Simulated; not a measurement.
## Trial structures of K4ScTl3: starts and ends

Theory: DFT PBE, scalar-relativistic, plane waves, PAW. All cells share a 420 eV cutoff and Γ-centred k meshes spaced about 0.3 Å⁻¹ or finer (0.25 for metals, 2π included). Collinear spin in cells that started with moments and kept them past the coarse steps, no spin elsewhere.

Each guess was relaxed in cell and atoms at zero pressure, within the symmetry of its start. All energies are static (0 K, no zero-point motion). Coordination counts all near atoms (those within 1.25 times the shortest distance at each site; a plus sign parts nearer from farther groups; a slash parts the counts of unlike sites).

```csv
guess,made from,start group,V start (Å³/atom),end group,V end (Å³/atom),coordination at the end,gap on mesh (eV),largest moment (μB),E over the lowest end (meV/atom)
1,Al4Ni3Pt type,P4/mmm,30.3,P4/mmm,41.0,"K 10, Sc 2+8, Tl 1+4/8+6",0,0.6,72
2,random cell,I-43m,32.5,Im-3m,39.5,"K 8+6, Sc 8+6, Tl 8+6",0,-,146
3,random cell,P6/mmm,36.9,P6/mmm,48.9,"K 6+1, Sc 6, Tl 6+4",0,-,0
4,random cell,R-3m,33.1,?,?,?,?,?,?
5,random cell,Pm-3m,34.6,Pm-3m,39.9,"K 6, Sc 6, Tl 6",0,0.4,127
```

Guess 4 as it starts:

```cif
data_structure
_symmetry_space_group_name_H-M 'R-3m:H'
_symmetry_Int_Tables_number 166
_cell_length_a 7.7820
_cell_length_b 7.7820
_cell_length_c 15.1578
_cell_angle_alpha 90.000
_cell_angle_beta 90.000
_cell_angle_gamma 120.000
_cell_volume 794.97
loop_
_atom_site_label
_atom_site_type_symbol
_atom_site_symmetry_multiplicity
_atom_site_Wyckoff_symbol
_atom_site_fract_x
_atom_site_fract_y
_atom_site_fract_z
_atom_site_occupancy
K1 K 9 e 0.16667 0.33333 0.33333 1
K2 K 3 b 0.33333 0.66667 0.16667 1
Sc1 Sc 3 a 0.00000 0.00000 0.00000 1
Tl1 Tl 9 d 0.16667 0.33333 0.83333 1
```

Question: Fill in the missing row: what does this guess relax into, and where does it rank?

Answer: It ends in space group R-3m (No. 166), with a = 7.963 Å, c = 16.267 Å, 37.2 Å³/atom and no gap, without spin. It lies 48 meV/atom over the lowest end, above guess 3 and below guess 1. Counting all near atoms, this end has K 6+6, Sc 6+6, Tl 6+6 and the lowest (guess 3) has K 6+1, Sc 6, Tl 6+4.

```
K Sc Tl
1.0
     3.98154    2.29874    5.42229
    -3.98154    2.29874    5.42229
     0.00000   -4.59749    5.42229
K Sc Tl
4 1 3
Direct
  0.50000 0.50000 0.00000
  0.00000 0.50000 0.50000
  0.50000 0.00000 0.50000
  0.50000 0.50000 0.50000
  0.00000 0.00000 0.00000
  0.00000 0.00000 0.50000
  0.50000 0.00000 0.00000
  0.00000 0.50000 0.00000
```

Energies over the elements count from the elements' standard structures at the same level, with no fitted energy shifts.

Question: Is the lowest end bound against the elements?

Answer: No: its formation energy is +0.13 eV/atom. It can't be a ground state, since the elements alone are lower.

Spin–orbit coupling, which can matter for Tl, is left out. A magnetic state wasn't ruled out in cells without spin, among them P6/mmm. The magnetic state reached may not be the lowest. With atoms moved at random, R-3m (by 149 meV/atom) fell into a lower structure. Without a clear test, and held by symmetry: P6/mmm, P4/mmm, Pm-3m and Im-3m. A lower structure may well exist outside this small set. Some types were kept out of the candidates beforehand, so the set may lack a known form.

Timing: 10 of the runs behind this (PBE cell relaxation; inputs of 8 atoms) took 25 s to 13 min of wall time each (median 1.7 min), on one thread of Intel Xeon at 2.7 GHz. Launch command: `dft run input.yaml --threads 1 --pin off --max-ram 2560MiB --backend cpu --events-out ev --progress --plain --runs-dir out`. The hosts were shared, and the program was a development build.
